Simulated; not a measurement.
# Ga2AsP: a single-point run

Aim: a sound single-point run of Ga2AsP. The structure is shown as the input types it. The cell is built on a prototype (ordering on wurtzite) and needn't be the phase found in nature.

Program: an electronic-structure code. Level of theory: density functional or hybrid calculation with the settings of its input, plane waves (as first typed). These are calculated values, not measurements.

4 further runs of the same task are left out: 1 for a known fault of the program, 3 that didn't finish.

### 1 The structure to begin with

The structure is trigonal, space group P3m1 (No. 156). Conventional cell: a = 3.918 Å, b = 3.918 Å, c = 6.459 Å, α = 90.00°, β = 90.00°, γ = 120.00°. P (site symmetry 3m) has 4 Ga at 2.37 to 2.39 Å as nearest neighbours. Around As (site symmetry 3m) lie 4 Ga at 2.42 to 2.46 Å. Ga (site symmetry 3m) is surrounded by 1 P at 2.37 Å and 3 As at 2.42 Å. Around Ga (site symmetry 3m) lie 3 P at 2.39 Å and 1 As at 2.46 Å.

Coordinates:

```xyz
4
Lattice="3.9184 0.0000 0.0000 -1.9592 3.3934 0.0000 0.0000 0.0000 6.4588" Properties=species:S:1:pos:R:3 pbc="T T T"
P     1.9592    1.1311   -0.0009
As    0.0000    2.2623    3.2219
Ga    1.9592    1.1311    4.0879
Ga    0.0000    2.2623    0.7646
```

### 2 The calculation

input.yaml reads:

```yaml
crystal:
  lattice:
    - [3.9183897704, 0.0, 0.0]
    - [-1.9591948852, 3.3934250831, 0.0]
    - [0.0, 0.0, 6.4588142234]
  atoms:
    - { symbol: P, position: [0.6666666667, 0.3333333333, -0.0001326267] }
    - { symbol: As, position: [0.3333333333, 0.6666666667, 0.4988408442] }
    - { symbol: Ga, position: [0.6666666667, 0.3333333333, 0.6329185593] }
    - { symbol: Ga, position: [0.3333333333, 0.6666666667, 0.1183732232] }
kpoints:
  mp_grid: { grid: [6, 6, 4] }
hamiltonian:
  xc: pbe
scf:
  occupations: { method: cold, width: 1.5 }
  n_extra_bands: 5
output:
  forces: true
  stress: true
  eigenvalues: true
```

Launch:

```
dft run input.yaml --threads 4 --pin off --max-ram 3686MiB --backend cpu --events-out ev --progress --plain --runs-dir out
```

Q: Will this input give a usable result? If not, why, and what should change?

The program finished normally. That alone doesn't make the input a sound one.

Look at the input: scf.occupations.method is cold; scf.occupations.width is 1.5. The width is far wider than usual, so occupations near the Fermi level are blurred and the entropy term grows.

The test: delete scf.occupations.width (the default then holds) and set scf.occupations.method to fixed.

Time and hardware: of two timed runs behind this (inputs of 4 atoms), the shorter needed 1.9 s of wall time and the longer 2.8 s, on 4 threads (processor not recorded). Of these: PBE single point, 2.8 s. The program was a development build.
